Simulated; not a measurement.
Two states of RbCoF$_{3}$

```
Co F Rb
1.0
     4.01409    0.00000    0.00000
     0.00000    4.01409    0.00000
     0.00000    0.00000    4.01409
Co F Rb
1 3 1
Direct
  0.00000 0.00000 0.00000
  0.50000 0.00000 0.00000
  0.00000 0.50000 0.00000
  0.00000 0.00000 0.50000
  0.50000 0.50000 0.50000
```

Method: PBE, with U_eff = 5.58 eV on Co d (all-electron-ortho-atomic projectors); PAW, plane waves to 420 eV, 6×6×6 Γ-centred mesh, fermi-dirac occupations (width 0.1 eV), atoms fixed.

State A: Co1 up (collinear spin). State B: no moments (no spin polarisation).

Problem. Compare the two self-consistent states.

Solution. State A is lower by 509.7 meV an atom at zero smearing; in free energy at this smearing B lies +504.8 meV an atom from A.

```json
{"state": "A", "free energy (meV/atom)": "0.0", "largest moment in a small sphere (μB)": "2.63", "net moment (μB/cell)": "3.00", "gap on mesh (eV)": "4.11", "pressure (GPa)": "13.5", "largest force (eV/Å)": "0.00"}
{"state": "B", "free energy (meV/atom)": "504.8", "largest moment in a small sphere (μB)": "0.00", "net moment (μB/cell)": "0.00", "gap on mesh (eV)": "metal", "pressure (GPa)": "5.8", "largest force (eV/Å)": "0.00"}
```

Origin: a known structure type with other elements, at an estimated volume, so it need not be a known compound. Caveats: atoms or cell far from equilibrium; gaps of Fe, Co and Ni magnets come out low on these datasets; odd electron count without spin polarisation, so a magnetic state may lie lower.

Run times: of two timed runs behind this (inputs of 5 atoms), the shorter took 82 s of wall time and the longer 2.3 min, on one thread (processor not recorded). The program was a development build.
